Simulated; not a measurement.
Polymorphs of MoRu5

All numbers below come from DFT PBE, scalar-relativistic, plane waves, PAW. Settings: cutoff 420 eV, Γ-centred meshes spaced at most about 0.3 Å⁻¹, and about 0.25 Å⁻¹ or finer for metals (2π included), Gaussian smearing. No spin polarisation.

Formation energies are uncorrected and refer to the elements' standard structures at the same level.

Temperature and zero-point effects are left out. The comparison covers the computed candidates alone.

Invented guesses were relaxed alike, and ends that match in structure were merged. ΔE counts from the first row. Coordination counts all near atoms (those within 1.25 times the shortest distance at each site). The ends were matched against large subsets of the Crystallography Open Database and the Materials Project, so a missing match doesn't prove that a structure is unreported.

```
#                    reached from  type and space group  atoms  Å³/atom  coordination  ΔE (meV/atom)  gap on mesh (eV)  in databases
1  Mo and Ru ordered on hcp sites       P-62m (No. 189)      6     14.1  Mo 12, Ru 12              0              0.00      no match
2  Mo and Ru ordered on hcp sites       P-6m2 (No. 187)      6     14.1  Mo 12, Ru 12             61              0.00      no match
3  Mo and Ru ordered on fcc sites       P-3m1 (No. 164)      6     14.2  Mo 12, Ru 12            163              0.00      no match
```

The lowest: Space group P-62m (No. 189), hexagonal, a = 4.754 Å, c = 4.316 Å. Around Mo lie 12 Ru at 2.69–2.74 Å; Ru on a site of symmetry -6 has 9 Ru at 2.67–2.74 Å and 3 Mo at 2.74 Å; around Ru on a site of symmetry m2m lie 10 Ru at 2.67–2.79 Å and 2 Mo at 2.69 Å. Its energy over the elements is −0.03 eV/atom. The formation energy is too near zero to say whether this cell lies below the elements. An observed structure of this formula, if there is one, may be missing.

```
Mo Ru
1.0
     4.75443    0.00000    0.00000
    -2.37721    4.11745    0.00000
     0.00000    0.00000    4.31633
Mo Ru
1 5
Direct
  0.00000 0.00000 0.00000
  0.33333 0.66667 0.00000
  0.66667 0.33333 0.00000
  0.66152 0.66152 0.50000
  0.33848 0.00000 0.50000
  0.00000 0.33848 0.50000
```

The second: Space group P-6m2 (No. 187), hexagonal, a = 2.738 Å, c = 13.035 Å. Around Mo lie 6 Ru at 2.74 Å and 6 Mo at 2.74 Å; around Ru on a site of symmetry -6m2 lie 12 Ru at 2.65–2.74 Å; Ru on a site of symmetry 3m is surrounded by 9 Ru at 2.67–2.74 Å and 3 Mo at 2.74 Å; Ru on a second site of symmetry 3m has 12 Ru at 2.65–2.74 Å. Counting all near atoms, the first and the second both have Mo 12, Ru 12. Cells relaxed within their symmetry can be saddle points.

```yaml
crystal:
  lattice:
    - [2.73834, 0.00000, 0.00000]
    - [-1.36917, 2.37147, 0.00000]
    - [0.00000, 0.00000, 13.03453]
  atoms:
    - { symbol: Mo, position: [0.00000, 0.00000, 0.50000] }
    - { symbol: Ru, position: [0.33333, 0.66667, 0.00000] }
    - { symbol: Ru, position: [0.33333, 0.66667, 0.32874] }
    - { symbol: Ru, position: [0.33333, 0.66667, 0.67126] }
    - { symbol: Ru, position: [0.00000, 0.00000, 0.83674] }
    - { symbol: Ru, position: [0.00000, 0.00000, 0.16326] }
```

Some candidate types were left out of the draw beforehand, so a known form may be missing.
